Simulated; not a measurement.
Crystal: PdAu.

```
Pd Au
1.0
     0.00000    2.43460    2.43460
     2.43460    0.00000    2.43460
     2.43460    2.43460    0.00000
Pd Au
1 1
Cartesian
  0.0000 0.0000 0.0000
  2.4346 2.4346 2.4346
```

The cell was built by a generator and needn't be a form met in nature.

* Program: an electronic-structure code
* Task: relaxation of cell and atoms
* Functional: PBEsol
* Dispersion: D3(BJ)
* Potentials or basis: built-in PAW
* Cutoff: 420 eV (not typed: the program's choice for these potentials)
* k mesh: 9 × 9 × 9
* Occupations: fermi-dirac, width 0.05 eV
* Spin: no spin polarisation

At the start: volume 14.43 Å³/atom.

Task: How do energy, volume and symmetry change on relaxing?

Result: It ends after 8 steps and the volume is 17.59 Å³/atom (+21.9 %); space group Fm-3m (No. 225, to 0.05 Å).

Step by step:
```tsv
step	energy change (eV)	largest force (eV/Å)	volume (Å³)
1	0.0000	0.0000	28.86
2	-0.7865	0.0000	33.29
3	-0.8352	0.0000	34.53
4	-0.8404	0.0000	35.07
5	-0.8404	0.0000	35.13
6	-0.8445	0.0000	35.13
7	-0.8445	0.0000	35.18
8	-0.8445	0.0000	35.18
```

Final structure:
```cif
data_structure
_symmetry_space_group_name_H-M 'P 1'
_symmetry_Int_Tables_number 1
_cell_length_a 3.6781
_cell_length_b 3.6781
_cell_length_c 3.6781
_cell_angle_alpha 60.000
_cell_angle_beta 60.000
_cell_angle_gamma 60.000
_cell_volume 35.18
loop_
_atom_site_label
_atom_site_type_symbol
_atom_site_fract_x
_atom_site_fract_y
_atom_site_fract_z
_atom_site_occupancy
Pd1 Pd 0.00000 0.00000 0.00000 1
Au1 Au 0.50000 0.50000 0.50000 1
```

Caveat: the volume moved by over 15 %; the plane-wave basis is chosen anew once the cell has moved, so the energies of steps on either side of that aren't comparable; pairwise dispersion overbinds metals, which lowers pressure and volume; the PAW data sets come from PBE, with cores solved anew for the run's functional, which leaves a small shift of forces and pressure.

Run time: the PBEsol+D3(BJ) cell relaxation behind this (2 atoms in its input) needed 7.7 s (wall time) on 2 threads of Arm Neoverse V1, with a peak memory of 0.32 GiB. The command was `dft run input.yaml --threads 2 --pin off --max-ram 5632MiB --backend cpu --events-out ev --progress --plain --runs-dir out`. The host was shared with other jobs. The program was a development build.
